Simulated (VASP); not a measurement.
A run of VASP 6.6.1:

File INCAR:

```
SYSTEM = GaPH
  PREC = Accurate
  ENCUT = 520
  EDIFF = 1E-7
  ISMEAR = 0
  SIGMA = 0.05
  LREAL = .False.
  LASPH = .True.
  NELM = 150
  ALGO = Fast
  ISIF = 2
  LWAVE = .False.
  LCHARG = .False.
  ISPIN = 2
  MAGMOM = 0 0 1
  LORBIT = 11
  LDIPOL = .True.
  IDIPOL = 3
  DIPOL = 0.5 0.5 0.303
  GGA = PE
  IVDW = 12
  NBANDS = 20
```

The input KPOINTS:

```
Automatic mesh
0
Gamma
  9 9 1
  0 0 0
```

Contents of POSCAR:

```
GaPH
1.0
    3.8810983029      0.0000000000      0.0000000000
   -1.9405491515      3.3611297249      0.0000000000
    0.0000000000      0.0000000000     17.3954031429
Ga P H
1 1 1
Direct
    0.3333333333      0.6666666667      0.2526761298
    0.6666666667      0.3333333333      0.2299458062
    0.3333333333      1.1666666667      0.4251354845
```

Potentials or basis: VASP PAW PBE potentials, release 64 (Ga_d, P, H).

Run with:

```bash
$ cat potpaw_PBE.64/Ga_d/POTCAR potpaw_PBE.64/P/POTCAR potpaw_PBE.64/H/POTCAR > POTCAR
$ mpirun -np 1 vasp_std > vasp.out
```

Hardware: 1 thread of AMD EPYC 9R45 96-Core Processor (Zen 5), on a shared host.

Estimate the wall time of this run.

Run time: 5.2 min on 1 thread of AMD EPYC 9R45 96-Core Processor (Zen 5), with other jobs on the host, peak memory 0.54 GiB. Counts: scf iterations 30, k points 25.
